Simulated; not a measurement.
Structure optimisation: magnesium, omega (AlB2-type)

Level of theory: DFT, PBEsol, plane waves (420 eV) with PAW, scalar-relativistic. (PAW data from PBE, frozen cores regenerated.)

k-point mesh 7×7×10, Fermi-Dirac smearing 0.1 eV, no spin polarisation. Cell and atoms relax.

Starting structure:

```cif
data_structure
_symmetry_space_group_name_H-M 'P 1'
_symmetry_Int_Tables_number 1
_cell_length_a 5.0828
_cell_length_b 5.0828
_cell_length_c 3.1158
_cell_angle_alpha 90.000
_cell_angle_beta 90.000
_cell_angle_gamma 120.000
_cell_volume 69.71
loop_
_atom_site_label
_atom_site_type_symbol
_atom_site_fract_x
_atom_site_fract_y
_atom_site_fract_z
_atom_site_occupancy
Mg1 Mg 0.00000 0.00000 0.00000 1
Mg2 Mg 0.33333 0.66667 0.50000 1
Mg3 Mg 0.66667 0.33333 0.50000 1
```

Question: What cell does the relaxation end in?

Answer: P6/mmm with a = 5.073 Å, c = 3.074 Å (c/a = 0.606); 22.84 Å³ per atom against 23.24 at the start (-1.7 %).

Question: How much energy does the relaxation gain?

Answer: 1.1 meV per atom.

The PBEsol relaxation behind this (3 atoms in its input) took 4.8 s (wall time) on 2 threads of AMD EPYC 7R43 (Zen 3). The host was shared with other jobs. The program was a development build.
